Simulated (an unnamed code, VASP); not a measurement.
# Si26C26N (V_Si-N_C) in two plane-wave programs

Wanted: the spread between two codes on one cell, functional and k mesh. The structure shown is the start of the unnamed-code relaxation below; VASP solves that cell, so the two are compared at the walk's first step.

Method: plane waves, with VASP 6.6.1 beside it; r2SCAN, in the unnamed code.

## (1) The structure

The cell holds 53 atoms: 26 Si, 26 C and 1 N. Cell: a = 9.242 Å, b = 9.242 Å, c = 9.242 Å, α = 60.0°, β = 60.0°, γ = 60.0°. It derives from SiC (SiC (F-43m)). Nearest the centre at fractional (0.375, 0.542, 0.708): N53 at 0.93 Å, Si23 at 2.34 Å, C35 at 2.34 Å, Si13 at 2.34 Å, Si15 at 2.36 Å, C43 at 2.37 Å, C42 at 2.42 Å, C48 at 3.18 Å.

Structure file:

```
Si C N
1.0
     0.00000    6.53489    6.53489
     6.53489    0.00000    6.53489
     6.53489    6.53489    0.00000
Si C N
26 26 1
Cartesian
  6.5735 6.5550 13.0452
  8.6792 2.2122 6.5491
  4.3731 4.3513 0.0469
  2.1873 0.0489 2.1733
  4.3668 2.2262 2.1883
  6.5417 4.3752 2.2242
  10.9222 13.0339 10.9078
  6.5404 8.7249 10.8432
  8.6775 4.3306 4.3801
  13.0224 8.7069 8.7280
  2.2274 4.3497 2.1847
  4.3633 6.5035 2.2166
  8.7109 8.6633 4.3588
  4.3969 4.3802 4.3744
  6.5686 6.4982 4.3525
  10.9116 8.6772 6.5632
  6.5811 4.3376 6.5364
  6.5330 10.8806 4.4054
  8.6949 6.5796 10.8787
  4.3517 8.6996 4.4045
  2.2111 4.3833 6.5615
  4.3154 6.5449 6.5084
  6.5826 8.7027 6.5454
  4.3985 4.3519 8.7400
  6.4963 6.5326 8.6815
  8.7570 8.7292 8.6951
  1.1054 1.1336 1.0729
  3.3014 3.2381 1.0671
  5.4590 5.4768 1.1260
  3.2385 1.1189 3.2953
  5.4125 3.2539 3.3022
  7.6178 5.4183 3.2261
  5.3988 1.0930 5.4626
  7.6574 3.2326 5.4324
  9.7880 5.4719 5.4859
  1.0756 3.2759 3.3148
  3.2402 5.4638 3.2296
  5.4054 7.6223 3.2380
  3.2561 3.2319 5.4124
  5.4020 5.4696 5.4493
  5.4511 3.2473 7.6695
  7.6015 5.4088 7.6491
  9.7847 7.5833 7.6470
  1.0407 5.4456 5.4335
  3.2808 7.5985 5.4866
  5.4670 9.8340 5.4781
  3.2549 5.4913 7.6078
  5.4942 7.6132 7.6185
  7.6464 9.7917 7.6675
  5.4676 5.4535 9.7581
  7.6241 7.6409 9.7553
  9.7534 9.7924 9.8037
  7.6058 7.5777 5.4416
```

## (2) the unnamed code: relaxation, r2SCAN

The unnamed code runs on its PAW soft_1 files.

The two programs are compared at the cell with which this relaxation starts, whose forces are those of its first step.

File input.yaml:

```yaml
crystal:
  lattice:
    - [0.0, 2.17829624, 2.17829624]
    - [2.17829624, 0.0, 2.17829624]
    - [2.17829624, 2.17829624, 0.0]
  atoms:
    - { symbol: Si, position: [0.0, 0.0, 0.0] }
    - { symbol: C, position: [0.25, 0.25, 0.25] }
  supercell: [3, 3, 3]
  defects: [{ vacancy: 34 }, { substitution: { at: 29, symbol: "N" } }]
basis:
  ecutwfc: 500
  xc_grid: 2
hamiltonian:
  xc: r2scan
  pseudopotentials: { kind: paw, paw: { folder: soft_1 } }
kpoints:
  mp_grid: { grid: [2, 2, 2], shift: [0.5, 0.5, 0.5] }
magnetization:
  spin_polarized: true
  initial_magnetization: 1
  spin_locking: { lock_magnetization: hard }
scf:
  occupations: { method: fixed }
  max_iter: 60
output:
  forces: true
  charged_corrections:
    epsilon: 7.06
    static_epsilon: 10.43
    defect_position: [0.375, 0.541667, 0.708333]
relax:
  f_tol: 0.02
  max_steps: 80
  random_displacement: { amplitude: 0.05, seed: 2018 }
checkpoint:
  write: "../q0_M1.relax.run"
  compress: false
  write_wavefunctions: true
  write_every: 100000
```

Launch:

```bash
$ dft run input.yaml --threads 4 --pin off --max-ram 7536MiB --backend cpu --events-out ev --progress --plain --runs-dir out
```

Numbers of over 12 decimals in the logs are rounded to 6 here.

Log:

```text
Warning: This run holds its total moment fixed (magnetization.spin_locking.lock_magnetization: hard) and mixes its density by anderson or broyden (scf.mixing.algorithm, typed or taken by auto). Slabs with a fixed moment have converged under broyden above another state at the same moment, at the default mixing steps and at smaller ones, and under scf.lower_state_search: standard, light or off a state that such a mixer [...]
Engine: dft, aarch64-unknown-linux-gnu
Pseudopotentials: kind: paw
Pseudopotential: Si, paw, valence charge 4, recommended cutoff 500 eV (meta_gga), soft_1/Si.paw
Pseudopotential: C, paw, valence charge 4, recommended cutoff 500 eV (meta_gga), soft_1/C.paw
Pseudopotential: N, paw, valence charge 5, recommended cutoff 500 eV (meta_gga), soft_1/N.paw
Functional definition: r2SCAN
  parameter k0 = 0.174
  parameter k1 = 0.065
  parameter a1 = 4.9479
  exchange = r2scan_x(k0 = k0, k1 = k1, a1 = a1)
  correlation = r2scan_c
Crystal: 53 atoms, lattice volume = 558.142 Å³
Basis set: ecut = 500 eV, 14163 PW (Γ), exchange–correlation on 144×144×144 points (8 copies of the dense FFT grid, shifted against one another)
Bands: 160, of which v1, the nominal top of the filled ones, is band 107 counted from 1 (106 counted from 0)
Symmetry: 1 space group operations
k-points: 4 of 8 (time reversal used)
Non-local potential: Si, projectors of the file, l = 0: 2, l = 1: 2, l = 2: 1
Non-local potential: C, projectors of the file, l = 0: 2, l = 1: 2, l = 2: 1
Non-local potential: N, projectors of the file, l = 0: 2, l = 1: 2, l = 2: 1
PAW form: soft (Blöchl's): semilocal exchange-correlation on the pseudo side does not see the compensation charge
PAW frozen core: Si, regenerated for the run's functional (the file was generated under x = pbe(κ = 0.804, μ = 0.219515), c = pbe(β = 0.066725))
PAW frozen core: C, regenerated for the run's functional (the file was generated under x = pbe(κ = 0.804, μ = 0.219515), c = pbe(β = 0.066725))
PAW frozen core: N, regenerated for the run's functional (the file was generated under x = pbe(κ = 0.804, μ = 0.219515), c = pbe(β = 0.066725))
PAW one-centre angular grid: Si, 302 points (default); XC on 160 Gauss nodes
PAW one-centre angular grid: C, 302 points (default); XC on 219 of its mesh's 2255 points in the sphere
PAW one-centre angular grid: N, 302 points (default); XC on 160 Gauss nodes
Initial density: superposition of atomic densities (chi_scale 0.1, normalization cell, long waves kept (reshape's long-wave potential 0.26 eV rms))
Starting moments: Σ|m| = 1 μB on 53 of 53 sites
Initial wavefunctions: pseudopotential atomic-orbital guess
Functional: x = r2scan, c = r2scan; τ floored in thin density (d = 2e-4 eV/Å³)
SCF iter   1: F=—  HF=-23588.540803 eV  |F-HF|=—  |Δ(HF+E_count)|=         —  Δρ=7.29e-2 (↑7.29e-2 ↓7.23e-2)  dr2=1.57e2  dr2_τ=3.65e0  dr2_m=1.19e-1  M=1.000 μB ∫|m|=1.012 μB  β_m=1.20  ethr=3.10e-3  ⟨swp⟩=5.0  Hψ=4456  notcnv=0  defer=404
preconditioner: auto → Resta (q_TF=auto, 2.324 Å⁻¹)  ε∞=3.9  [insulator: Δε(μ)=0.000 eV  Ē_g=13.501 eV  n_scr=112 (ndim 8)  ℏωp=22.9 eV  f_vac=0.000  ε∞_Penn≈3.9]
spin=Collinear: Resta preconditioning applied to the charge; magnetization (m = ρ↑ − ρ↓) channel mixes plain (no charge-response kernel on spin).
SCF iter   2: F=—  HF=-23560.758544 eV  |F-HF|=—  |Δ(HF+E_count)|=    2.78e1  Δρ=4.25e-2 (↑4.25e-2 ↓4.25e-2)  dr2=4.73e1  dr2_τ=3.64e-1  dr2_m=9.05e-3  M=1.000 μB ∫|m|=1.118 μB  β_m=1.20  ethr=3.10e-3  ⟨swp⟩=3.0  Hψ=2262  notcnv=0  defer=410  κ⁻¹=1.0e0(r=1)
SCF iter   3: F=—  HF=-23552.499571 eV  |F-HF|=—  |Δ(HF+E_count)|=    8.26e0  Δρ=2.12e-2 (↑2.12e-2 ↓2.12e-2)  dr2=9.62e0  dr2_τ=1.11e-1  dr2_m=4.00e-3  M=1.000 μB ∫|m|=1.190 μB  β_m=1.20  ethr=3.10e-3  ⟨swp⟩=2.6  Hψ=2060  notcnv=0  defer=411  κ⁻¹=2.2e-1(r=2)
SCF iter   4: F=—  HF=-23552.214913 eV  |F-HF|=—  |Δ(HF+E_count)|=   2.85e-1  Δρ=1.16e-2 (↑1.16e-2 ↓1.14e-2)  dr2=1.78e0  dr2_τ=1.41e-2  dr2_m=1.82e-2  M=1.000 μB ∫|m|=1.397 μB  β_m=1.20  ethr=3.10e-3  ⟨swp⟩=2.1  Hψ=1825  notcnv=0  defer=407  κ⁻¹=1.3e-2(r=3)
SCF iter   5: F=—  HF=-23552.517509 eV  |F-HF|=—  |Δ(HF+E_count)|=   3.03e-1  Δρ=7.77e-3 (↑7.40e-3 ↓7.77e-3)  dr2=6.83e-1  dr2_τ=7.79e-3  dr2_m=3.63e-2  M=1.000 μB ∫|m|=2.078 μB  β_m=1.20  ethr=8.33e-4  ⟨swp⟩=3.0  Hψ=1429  notcnv=0  defer=412  κ⁻¹=5.0e-3(r=4)
[...]
k-point 2 ↑: bands = [... 103 lower, 8.2360, 8.3817, 8.5552, 9.0740, 10.6726, 11.3427, 12.4894, 12.5868, ... 49 higher]
  k-point 3 ↓: bands = [... 103 lower, 8.4054, 8.5765, 8.9817, 10.0792, 10.9930, 11.3991, 12.5496, 12.5815, ... 49 higher]
--- Relaxed structure (5 steps of the walk, 5 accepted, 0 SCFs on fresh bases) ---
  F+E_penalty+E_count = -23555.50604058 eV   max|allowed force component| = 6.057e-3 eV/Å
  atoms:
    - { symbol: Si, position: [0.000542741, 0.000497353, -0.000788504] }
    - { symbol: C, position: [0.083929, 0.083545, 0.082904] }
    - { symbol: Si, position: [0.000448356, 0.000559099, 0.332897] }
    - { symbol: C, position: [0.083060, 0.085496, 0.415515] }
    - { symbol: Si, position: [0.000479416, 0.00332271, 0.664665] }
    - { symbol: C, position: [0.083243, 0.085282, 0.749161] }
    - { symbol: Si, position: [0.000681918, 0.333568, -0.000516435] }
    - { symbol: C, position: [0.086366, 0.416957, 0.080313] }
    - { symbol: Si, position: [0.000240564, 0.334462, 0.332702] }
    - { symbol: C, position: [0.083504, 0.417970, 0.415914] }
    - { symbol: Si, position: [0.000310496, 0.334325, 0.665912] }
    - { symbol: C, position: [0.086302, 0.417039, 0.749665] }
    - { symbol: Si, position: [0.00249343, 0.666278, -0.000453286] }
    - { symbol: C, position: [0.083666, 0.750494, 0.083063] }
    - { symbol: Si, position: [0.00024198, 0.667713, 0.332585] }
    - { symbol: C, position: [0.083430, 0.750560, 0.416087] }
    - { symbol: Si, position: [0.0015753, 0.666571, 0.665162] }
    - { symbol: C, position: [0.058091, 0.760744, 0.756911] }
    - { symbol: Si, position: [0.334156, -0.000320059, -0.000326865] }
    - { symbol: C, position: [0.417089, 0.084443, 0.082216] }
    - { symbol: Si, position: [0.332111, 0.00374632, 0.332847] }
    - { symbol: C, position: [0.416812, 0.085451, 0.415542] }
    - { symbol: Si, position: [0.332409, 0.00329314, 0.664717] }
    - { symbol: C, position: [0.417035, 0.084513, 0.749560] }
    - { symbol: Si, position: [0.336781, 0.333579, -0.00629182] }
    - { symbol: C, position: [0.417275, 0.416912, 0.080360] }
    - { symbol: Si, position: [0.333433, 0.334452, 0.332711] }
    - { symbol: C, position: [0.417193, 0.416998, 0.418877] }
    - { symbol: Si, position: [0.336701, 0.333658, 0.669324] }
    - { symbol: N, position: [0.425924, 0.390637, 0.758439] }
    - { symbol: Si, position: [0.332471, 0.666191, -0.000432766] }
    - { symbol: C, position: [0.417174, 0.749477, 0.083350] }
    - { symbol: Si, position: [0.332117, 0.666196, 0.335035] }
    - { symbol: C, position: [0.424461, 0.760759, 0.391148] }
    - { symbol: C, position: [0.425189, 0.760751, 0.757022] }
    - { symbol: Si, position: [0.667286, -0.000296099, -0.000312313] }
    - { symbol: C, position: [0.750523, 0.083525, 0.082898] }
    - { symbol: Si, position: [0.666917, 0.000564919, 0.332902] }
    - { symbol: C, position: [0.750406, 0.083595, 0.416474] }
    - { symbol: Si, position: [0.667287, -0.000517881, 0.666791] }
    - { symbol: C, position: [0.749786, 0.084526, 0.749561] }
    - { symbol: Si, position: [0.667121, 0.333569, -0.000517765] }
    - { symbol: C, position: [0.750605, 0.416568, 0.083127] }
    - { symbol: Si, position: [0.667033, 0.333609, 0.333173] }
    - { symbol: C, position: [0.747817, 0.417045, 0.418873] }
    - { symbol: Si, position: [0.661185, 0.333703, 0.669318] }
    - { symbol: C, position: [0.747924, 0.417061, 0.749673] }
    - { symbol: Si, position: [0.667352, 0.666623, -0.000453373] }
    - { symbol: C, position: [0.750854, 0.749481, 0.083369] }
    - { symbol: Si, position: [0.667469, 0.666233, 0.334988] }
    - { symbol: C, position: [0.750795, 0.750564, 0.416109] }
    - { symbol: Si, position: [0.667592, 0.666572, 0.665215] }
    - { symbol: C, position: [0.751039, 0.749323, 0.749578] }
```

The job ended after 4 min (4 threads of Arm Neoverse V2, shared host; peak memory 3.2 GiB).

## (3) VASP: single point, r2SCAN, start cell

The same cell, functional and mesh now go to VASP, with its own data sets.

Lines of VASP's logs that name or quote its potential files are left out.

File INCAR:

```
SYSTEM = Si26C26N
PREC = Accurate
ENCUT = 580
EDIFF = 1E-06
NELM = 200
ISMEAR = 0
SIGMA = 0.01
LREAL = Auto
ALGO = Normal
METAGGA = R2SCAN
LASPH = .TRUE.
NBANDS = 144
ISPIN = 2
MAGMOM = -0 -0 -0 -0 -0 -0 -0 -0 0 -0 0 -0 -0 -0 0 -0 0 -0 -0 -0 -0 0 0 -0 0 0 0 0 0 0 0 0 0 0 0.4 -0.03 -0 0.03 0 -0 0 -0.35 0.4 0 -0 0.03 -0 -0 0 0 -0 0.06 0.02
LORBIT = 11
LWAVE = .FALSE.
LCHARG = .FALSE.
ISIF = 2
ISYM = 0
NUPDOWN = 1
GGA_COMPAT = .FALSE.
LMIXTAU = .TRUE.
KPAR = 4
```

File POSCAR:

```
Si26C26N
1.0
    0.0000000000      6.5348887282      6.5348887282
    6.5348887282      0.0000000000      6.5348887282
    6.5348887282      6.5348887282      0.0000000000
Si C N
26 26 1
Direct
    0.9967069830      0.9995275359      0.0063763136
    0.0062727158      0.9958961046      0.3322435301
    0.0019217619      0.0052554070      0.6639360945
    0.0026771688      0.3298925337      0.0048114056
    0.0036506360      0.3312116839      0.3370154553
    0.0044120109      0.3359477248      0.6650971701
    0.9961521150      0.6730152085      0.9983598037
    0.9967855612      0.6624922290      0.3383479187
    0.0025414358      0.6677174136      0.6601521739
    0.3376090385      0.9979891777      0.9947657104
    0.3295321603      0.0047742205      0.3360738172
    0.3333522713      0.0058473834      0.6618437099
    0.3298658309      0.3371446082      0.9958322932
    0.3334209794      0.3359769525      0.3368573042
    0.3276308272      0.3384049969      0.6667556528
    0.3312016608      0.6731230145      0.9966209065
    0.3284602216      0.6717751721      0.3352976755
    0.6697133925      0.0044160660      0.9952908915
    0.6705131766      0.9941976059      0.3363318170
    0.6696669495      0.0043267760      0.6615933614
    0.6682349435      0.3358406074      0.0025169518
    0.6685568311      0.3273869822      0.3329756007
    0.6630148852      0.3385936000      0.6687121513
    0.6651508818      0.6722881112      0.0007945047
    0.6670197736      0.6614593117      0.3326364213
    0.6631601057      0.6674085331      0.6726246892
    0.0842493305      0.0799338783      0.0892152911
    0.0768039091      0.0864914497      0.4187073589
    0.0875213066      0.0847898140      0.7505653430
    0.0899571553      0.4143060598      0.0812581548
    0.0875018725      0.4178175197      0.4104229026
    0.0785497690      0.4151230591      0.7505887558
    0.0885097703      0.7474088241      0.0787475535
    0.0771007772      0.7541947851      0.4175739042
    0.0894999172      0.7499748204      0.7478392063
    0.4219710717      0.0852820948      0.0793174944
    0.4172374792      0.0769717008      0.4188626025
    0.4173699987      0.0781232124      0.7490327232
    0.4122671574      0.4159702044      0.0822955099
    0.4221154506      0.4117591916      0.4148756946
    0.4181876102      0.7554322201      0.0787284254
    0.4174756623      0.7530192486      0.4102004045
    0.4166539192      0.7535253016      0.7437747148
    0.7527568876      0.0786961372      0.0805540112
    0.7501503398      0.0894348816      0.4126061073
    0.7532761007      0.0850105523      0.7515686501
    0.7532105296      0.4109742509      0.0870992642
    0.7450353330      0.4207780904      0.4199765465
    0.7508062041      0.4225118613      0.7475698827
    0.7455295266      0.7476943684      0.0889887379
    0.7476822794      0.7451151355      0.4215656325
    0.7530892575      0.7471180770      0.7453869075
    0.4141973356      0.4185006989      0.7453740534
```

File KPOINTS:

```
Points of the shifted mesh
8
Reciprocal
 0.2500000000  0.2500000000  0.2500000000 1
 0.2500000000  0.2500000000  0.7500000000 1
 0.2500000000  0.7500000000  0.2500000000 1
 0.2500000000  0.7500000000  0.7500000000 1
 0.7500000000  0.2500000000  0.2500000000 1
 0.7500000000  0.2500000000  0.7500000000 1
 0.7500000000  0.7500000000  0.2500000000 1
 0.7500000000  0.7500000000  0.7500000000 1
```

PAW data sets: Si, C and N (PBE family, release 64).

Launch:

```bash
$ mpirun -np 8 vasp_std
```

Log:

```text
[banner, memory and clock lines left out]
running    8 mpi-ranks, on    1 nodes
[...]
|                                                                             |
|           W    W    AA    RRRRR   N    N  II  N    N   GGGG   !!!           |
|           W    W   A  A   R    R  NN   N  II  NN   N  G    G  !!!           |
|           W    W  A    A  R    R  N N  N  II  N N  N  G       !!!           |
|           W WW W  AAAAAA  RRRRR   N  N N  II  N  N N  G  GGG   !            |
|           WW  WW  A    A  R   R   N   NN  II  N   NN  G    G                |
|           W    W  A    A  R    R  N    N  II  N    N   GGGG   !!!           |
|                                                                             |
|     For optimal performance we recommend to set                             |
|       NCORE = 2 up to number-of-cores-per-socket                            |
|     NCORE specifies how many cores store one orbital (NPAR=cpu/NCORE).      |
|     This setting can greatly improve the performance of VASP for DFT.       |
[...]
|                                                                             |
|     You enforced a specific xc type in the INCAR file but a different       |
|     [... a line on the potential file left out ...]
|     I HOPE YOU KNOW WHAT YOU ARE DOING!                                     |
|                                                                             |

 LDA part: xc-table for (None), standard interpolation
 POSCAR, INCAR and KPOINTS ok, starting setup
[...]
entering main loop
       N       E                     dE             d eps       ncg     rms          rms(c)
DAV:   1     0.613278388976E+03    0.61328E+03   -0.10723E+05  4608   0.150E+03
DAV:   2    -0.501662221387E+03   -0.11149E+04   -0.10555E+04  5608   0.256E+02
DAV:   3    -0.581987078114E+03   -0.80325E+02   -0.79291E+02  5512   0.648E+01
DAV:   4    -0.583911811173E+03   -0.19247E+01   -0.19152E+01  5624   0.108E+01
[...]
DAV:  19    -0.505252897425E+03   -0.39393E-05   -0.26125E-06  3776   0.611E-03    0.398E-03
DAV:  20    -0.505252899066E+03   -0.16407E-05   -0.62447E-07  2824   0.299E-03    0.309E-03
DAV:  21    -0.505252899229E+03   -0.16319E-06   -0.59263E-07  2768   0.240E-03
   1 F= -.50525290E+03 E0= -.50525290E+03  d E =-.242251E-38  mag=     1.0000
```

OUTCAR, selected parts (step 3):

```text
  FREE ENERGIE OF THE ION-ELECTRON SYSTEM (eV)
  ---------------------------------------------------
  free  energy   TOTEN  =      -505.2528992290 eV

  energy  without entropy=     -505.2528992290  energy(sigma->0) =     -505.25289923

 magnetization (x)
# of ion       s       p       d       tot
------------------------------------------
    1       -0.000   0.000   0.000  -0.000
    2        0.000   0.000   0.000   0.000
    3       -0.002  -0.004   0.000  -0.006
    4       -0.000  -0.000   0.000  -0.000
    5       -0.000  -0.000   0.000  -0.000
    6       -0.000  -0.001   0.000  -0.001
    7       -0.004  -0.009   0.000  -0.012
    8       -0.000  -0.001   0.000  -0.001
    9       -0.001  -0.002   0.000  -0.003
   10       -0.000   0.000   0.000   0.000
   11        0.003   0.006   0.000   0.009
   12       -0.002  -0.004   0.000  -0.006
   13       -0.001  -0.003   0.000  -0.004
[...]
--------------------------------------------------
tot          0.078   0.450   0.000   0.528
```

The gap is read on the k-mesh alone, so it is an upper bound where the band edges lie off the mesh.

## (4) Differences

Known differences besides the potentials themselves: VASP starts from the moments at which the unnamed code ended; VASP keeps PBE cores, the unnamed code makes them for the functional; fixed occupations in the unnamed code, narrow Gaussian smearing in VASP; the cutoff is 500 eV in the unnamed code and 580 eV in VASP (PREC = Accurate, projectors in real space). Total energies have different zeros and are not compared.

Forces on 8 of the 53 atoms, those with the largest forces and the largest differences (eV/Å; atoms numbered as in POSCAR):

| atom | unnamed code x, y, z | VASP x, y, z |
| --- | --- | --- |
| Si14 | -2.003, -0.599, -0.387 | -1.994, -0.599, -0.392 |
| Si25 | 2.001, 0.500, -0.037 | 1.995, 0.505, -0.034 |
| C33 | 1.944, -0.134, -0.737 | 1.942, -0.133, -0.734 |
| C35 | 1.182, -2.280, -1.530 | 1.199, -2.297, -1.552 |
| C42 | -0.394, -1.136, 1.008 | -0.418, -1.149, 1.026 |
| C43 | 1.812, 1.488, 1.040 | 1.830, 1.513, 1.059 |
| C52 | 1.837, 0.501, 0.749 | 1.834, 0.498, 0.743 |
| N53 | -1.067, 1.738, -1.505 | -1.064, 1.747, -1.507 |

The forces differ by 7.0 meV/Å r.m.s., which is 0.7 % of the r.m.s. force of 0.943 eV/Å (both taken over all components). Moments aren't recorded for both runs of this pair, so they may hold unlike magnetic states.

## (5) Summary of results

```
r.m.s. force difference (single point, r2SCAN, start cell) : 0.74 % of the r.m.s. force
```

The r.m.s. force difference is 0.74 % of the r.m.s. force (single point, r2SCAN, start cell), within the 3 % picked in this series as the mark of a large difference. VASP runs on this material, other cells and data sets included, that failed, so that no pair exists: single point, r2SCAN (timeout). Such differences can come from data sets, numerical settings and the points named under the comparisons, not from the functional's error against experiment.

[Lines on the potential files, build, host, timing and source positions are cut from VASP's logs without a mark.]

[Logs are printed without paths, hosts, clocks, repeated set-up lines and the standing remarks that a program may print on its own settings, such as how far it seeks lower states.]

[Hosts, paths, dates, database ids (printed as entryN), source tags and the programs' standing remarks are cut or masked in the printed files.]

[VASP runs that did not converge can be left out without a line of their own.]
